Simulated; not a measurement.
Which arrangement of a defect in cubic perovskite CaTiO3 is lowest?

Calculated with an electronic-structure code (density functional theory, PAW, plane waves); no spin–orbit coupling unless a column names it. Supercell Ca6MgTi8O24, charge 0, a = 7.683 Å, b = 7.683 Å, c = 7.683 Å, α = 90.00°, β = 90.00°, γ = 90.00°, the single k point (¼, ¼, ¼) without its symmetry partners. All starts hold the same atoms, so total energies compare directly. Each was relaxed with PBEsol in a fixed cell.

Starts (places in fractions of the cell):
- start 1: Mg started on a Ca site and a Ca vacancy, 6.65 Å apart on the ideal sites at (0.500, 0.500, 0.500; 0.000, 0.000, 0.000)
- start 2: Mg started on a Ca site and a Ca vacancy, 3.84 Å apart on the ideal sites at (0.500, 0.500, 0.500; 0.000, 0.500, 0.500)
- start 3: Mg started on a Ca site and a Ca vacancy, 5.43 Å apart on the ideal sites at (0.500, 0.500, 0.500; 0.000, 0.000, 0.500)

**Question.** Which start is likely to end lowest, and by about how much?

**Answer.** PBEsol: start 2, by 0.07 eV over the next.

```csv
start,PBEsol energy above the lowest (eV),moment (μB; PBEsol),nearest atoms at the end (Å)
start 1,0.07,2.0,"O 2.03, O 2.04, O 2.04, O 2.11"
start 2,0.00,2.0,"O 2.03, O 2.07, O 2.07, O 2.08"
start 3,0.19,2.0,"O 2.07, O 2.09, O 2.11, O 2.15"
```

By PBEsol the Boltzmann weight of the second against the lowest is about 0.4 at 1000 K, before site counts and vibrations. In start 2 the two lie half a cell apart, so each meets a partner on both sides. By PBEsol, against the pair started farthest apart (start 1), the nearest (start 2) lies 0.07 eV lower; the far pair isn't yet free of its partner and images.

Nearest atoms count from the first placed atom, else from the first vacant site. Each end is a point of small forces, not tested as a minimum, and a lower structure may exist that no start reached. The ideal cubic host may itself distort, and open points of one kind can be equal by symmetry.

Run times: 3 timed runs behind this (PBEsol relaxation; inputs of 39 atoms) took 17 s to 2.6 min of wall time each, on 7 to 8 threads of Arm Neoverse V2, plus one NVIDIA GB200 GPU for one of the runs. Launch command of the longest: `dft run in.yaml --threads 7 --pin off --max-ram 13300MiB --runs-dir r --events-out ev --progress --plain`. The machines were shared, so the times are rough. The program was a development build.
